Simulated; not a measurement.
# Notes on ZrCdF₆

```
CELL_PARAMETERS angstrom
5.46412 0.00000 0.00000
-2.73206 4.73207 0.00000
-2.73206 1.57736 4.82188
ATOMIC_POSITIONS crystal
F 0.38500 0.96000 0.21000
F 0.04000 0.21500 0.21000
F 0.78500 0.61500 0.21000
F 0.61500 0.04000 0.79000
F 0.96000 0.78500 0.79000
F 0.21500 0.38500 0.79000
Cd 0.00000 0.00000 0.00000
Zr 0.50000 0.50000 0.50000
```

The numbers come from plane-wave PAW DFT: PBEsol, no spin polarisation, 420 eV, 6×6×6 Γ-centred k points, fermi-dirac occupations (width 0.1 eV). Nothing was relaxed.

Problem. What is the band gap?

Solution. The gap is 1.03 eV, indirect (the least direct gap found is 1.07 eV).

Problem. Which orbitals make up the band edges?

Solution. Within 0.7 eV of the edges, the states project mainly on F p (51 %) and Cd d (36 %) below the gap and on Zr d (85 %) above it.

Problem. What is the formation energy?

Solution. -1.96 eV an atom against the elements' usual phases (free molecules for gases, crystals otherwise, with no correction for O₂ or N₂), so it is bound against them; other compounds may still compete. Relaxing would lower it.

Problem. Give the Bader charges.

Solution. Bader charges in e: Zr +2.62, Cd +1.58, F -0.70. In the mean Zr gives up most and F takes most.

Problem. Which atom feels the largest force, and which way?

Solution. The largest is on F2 (and as large on other atoms): 6.45 eV/Å, components (-0.72, 4.96, 4.06). It makes 157° with the line to a nearest neighbour, Cd7 at 1.93 Å, pointing away from it.

Origin: a known structure type with other elements, at an estimated volume, so it need not be a known compound. Caveats: atoms or cell far from equilibrium.

Time and hardware: the run behind this (8 atoms in its input) took 79 s of wall time on one thread (processor not recorded). The program was a development build.
